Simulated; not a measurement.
Two states of CaRuO3

```yaml
crystal:
  lattice:
    - [0.00000, 4.00431, 4.00431]
    - [4.00431, 0.00000, 4.00431]
    - [4.00431, 4.00431, 0.00000]
  atoms:
    - { symbol: Ru, position: [0.00000, 0.00000, 0.00000] }
    - { symbol: Ru, position: [0.50000, 0.50000, 0.50000] }
    - { symbol: O, position: [0.75000, 0.25000, 0.25000] }
    - { symbol: O, position: [0.25000, 0.75000, 0.75000] }
    - { symbol: O, position: [0.25000, 0.75000, 0.25000] }
    - { symbol: O, position: [0.75000, 0.25000, 0.75000] }
    - { symbol: O, position: [0.25000, 0.25000, 0.75000] }
    - { symbol: O, position: [0.75000, 0.75000, 0.25000] }
    - { symbol: Ca, position: [0.25000, 0.25000, 0.25000] }
    - { symbol: Ca, position: [0.75000, 0.75000, 0.75000] }
```

Single point with r2SCAN, with U_eff = 1.28 eV on Ru d (all-electron-ortho-atomic projectors). Cutoff 500 eV, PAW datasets, 5×5×5 Γ-centred k mesh, fermi-dirac filling (width 0.1 eV).

State A: Ru1 up, Ru2 down (collinear spin). State B: Ru1 up, Ru2 up (collinear spin).

Q: Compare the two self-consistent states.

A: State B is lower by 28.1 meV an atom at zero smearing; in free energy at this smearing B lies -29.7 meV an atom from A.

| state | free energy (meV/atom) | largest moment in a small sphere (μB) | net moment (μB/cell) | gap on mesh (eV) | pressure (GPa) | largest force (eV/Å) |
| --- | --- | --- | --- | --- | --- | --- |
| A | 29.7 | 1.05 | 0.02 | 0.07 (under the smearing) | -13.1 | 0.87 |
| B | 0.0 | 1.21 | 4.22 | metal | -13.7 | 0.00 |

Origin: a known structure type with other elements, at an estimated volume, so it need not be a known compound. Caveats: atoms or cell far from equilibrium.

Run times: of two timed runs behind this (inputs of 10 atoms), the shorter needed 99 s of wall time and the longer 3.8 min, on 2 threads (processor not recorded). The program was a development build.
